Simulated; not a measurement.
## HfPt (CsCl-type structure)

**The experiment.** The Crystallography Open Database holds a cell as deposited of cubic HfPt (space group Pm-3m), temperature not stated (1964): a = 3.230 Å, 16.85 Å³/atom.

Computed with an electronic-structure code (plane waves, PAW, 420 eV cutoff): PBE, scalar-relativistic, no spin polarisation, Γ-centred 10×10×10 mesh, 0.05 eV Gaussian smearing. The datasets are the program's generated set soft_2.

```
CELL_PARAMETERS angstrom
3.33313 0.00000 0.00000
0.00000 3.33313 0.00000
0.00000 0.00000 3.33313
ATOMIC_POSITIONS crystal
Hf 0.00000 0.00000 0.00000
Pt 0.50000 0.50000 0.50000
```

The start was a prototype's sites filled with these elements; the Crystallography Open Database holds the compound in this structure.

The geometry was relaxed with PBE and stays fixed; the gap of the first row includes a band path, the others are on their meshes. A negative pressure means that the level wants a smaller cell.

```json
{"level": "PBE", "k-mesh": "10×10×10", "gap (eV)": "metal", "P (GPa)": "0.1", "f electrons (Löwdin)": "14.00", "rough cost (core-min)": "–"}
{"level": "r²SCAN", "k-mesh": "10×10×10, 500 eV", "gap (eV)": "metal", "P (GPa)": "-3.4", "f electrons (Löwdin)": "14.00", "rough cost (core-min)": "0.15"}
{"level": "PBE with spin–orbit coupling", "k-mesh": "10×10×10", "gap (eV)": "metal", "P (GPa)": "-0.4", "f electrons (Löwdin)": "14.00", "rough cost (core-min)": "0.5"}
{"level": "LDA", "k-mesh": "10×10×10", "gap (eV)": "metal", "P (GPa)": "-11.1", "f electrons (Löwdin)": "14.00", "rough cost (core-min)": "0.05"}
```

(1) And under PBEsol (10×10×10): gap, pressure?

Answer:

(1) Gap zero (metallic), pressure -6.6 GPa; cost of the order of 3 core-seconds.

**Why the levels differ.**

To first order a pressure P at this geometry moves the equilibrium volume by ΔV/V ≈ P/B0, with B0 = 181 GPa from PBE's equation of state: r²SCAN −3.39/180.8 = −1.9 %, about 18.2 Å³/atom; PBEsol −6.64/180.8 = −3.7 %, about 17.8 Å³/atom; LDA −11.09/180.8 = −6.1 %, about 17.4 Å³/atom (from 18.52). These are estimates, not relaxations, and those over 6 % overshoot where the cell shrinks, since it stiffens.

The database's cell has 16.85 Å³/atom; among these estimates LDA comes closest.

The pressures rise from LDA over PBEsol to PBE. The gradient terms favour an uneven density and so weaken the binding; PBEsol's are smaller than PBE's, and LDA has none.

**Against experiment.** PBE gives 3.333 Å and 18.52 Å³/atom, +9.9 % in volume (+3.2 % in length) from the database's cell. PBE usually overestimates volumes, but by less than this. Spin–orbit coupling, left out, also moves the volume of such heavy elements' compounds. The database's entry may also be off.

Pressures are a third of the stress tensor's trace; costs are rough, on shared cores (Arm Neoverse V2).
